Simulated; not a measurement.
**Mg$_{2}$ZnS$_{3}$ (Cmc2_1) at 2 levels of theory**

One geometry, relaxed with PBE; plane waves with PAW potentials, scalar-relativistic. No spin polarisation. Gaps are the least over mesh and band path; pressure is positive in compression.

```yaml
crystal:
  lattice:
    - [5.97770, -3.45034, 0.00000]
    - [5.97770, 3.45034, 0.00000]
    - [0.00000, 0.00000, 6.43418]
  atoms:
    - { symbol: Mg, position: [0.16627, 0.50358, 0.50374] }
    - { symbol: Mg, position: [0.49642, 0.83373, 0.50374] }
    - { symbol: Mg, position: [0.83373, 0.49642, 0.00374] }
    - { symbol: Mg, position: [0.50358, 0.16627, 0.00374] }
    - { symbol: Zn, position: [0.83664, 0.16336, 0.50484] }
    - { symbol: Zn, position: [0.16336, 0.83664, 0.00484] }
    - { symbol: S, position: [0.15585, 0.84415, 0.37303] }
    - { symbol: S, position: [0.50998, 0.16690, 0.38732] }
    - { symbol: S, position: [0.83310, 0.49002, 0.38732] }
    - { symbol: S, position: [0.84415, 0.15585, 0.87303] }
    - { symbol: S, position: [0.16690, 0.50998, 0.88732] }
    - { symbol: S, position: [0.49002, 0.83310, 0.88732] }
```

```tsv
level	cutoff (eV)	k mesh	gap (eV)	pressure (GPa)
PBE	420	4×4×4	2.97	0.0
```

Q: What comes out on the same cell with r2SCAN?

A:
```json
{"level": "r2SCAN", "cutoff (eV)": "500", "k mesh": "4×4×4", "gap (eV)": "3.59", "pressure (GPa)": "-1.4"}
```

The structure comes from a proposed guess; another structure or a mixture of phases may lie lower.

Wall times with 12 atoms in the input, where recorded: PBE cell relaxation (2 runs), 20 to 66 s each; PBE single point, 3 min; r2SCAN single point, 5.1 min. They ran on one thread of Intel Xeon Platinum 8375C (Ice Lake). The times give a sense of scale, and aren't a controlled comparison. The hosts were shared with other jobs. The program was a development build.
